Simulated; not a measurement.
SbAs, DFT, PBE, all-electron LAPW, scalar-relativistic, run on 1 thread of AMD EPYC 9R45 (Zen 5) on a shared host.

The structure comes from a relaxation in the same program, started in the zincblende type. Whether it is a known phase or the ground state wasn't checked. The listed cell was then made from it by scaling, straining or moving an atom.

Command: `dft run input.yaml --threads 1 --pin off --max-ram 2048MiB --backend cpu --events-out ev --progress --plain --runs-dir out`

```yaml
crystal:
  lattice:
    - [0.0, 3.3286727151, 3.3286727151]
    - [3.3286727151, 0.0, 3.3286727151]
    - [3.3286727151, 3.3286727151, 0.0]
  atoms:
    - { symbol: As, position: [0.0, 0.0, 0.0] }
    - { symbol: Sb, position: [0.25, 0.25, 0.25] }
kpoints:
  mp_grid: { grid: [9, 9, 9] }
scf:
  occupations: { method: fermi_dirac, width: 0.05 }
hamiltonian:
  xc: pbe
  pseudopotentials: { kind: all_electron, lapw: { basis_error: 0.00025 } }
output:
  forces: true
  stress: true
  eigenvalues: true
```

Question: How large is the problem that the program sets up?

Answer: 35 irreducible k-points, 645 plane waves at Γ, 28 bands.

Question: Estimate the wall time.

Answer: 8.3 s of wall time for 8 SCF iterations. Times on shared machines scatter by tens of per cent.

Question: And the same cell and mesh by all-electron PAW (datasets made for this crystal), asked for forces, stress, eigenvalues, efg, on the same hardware?

Answer: 3 s.
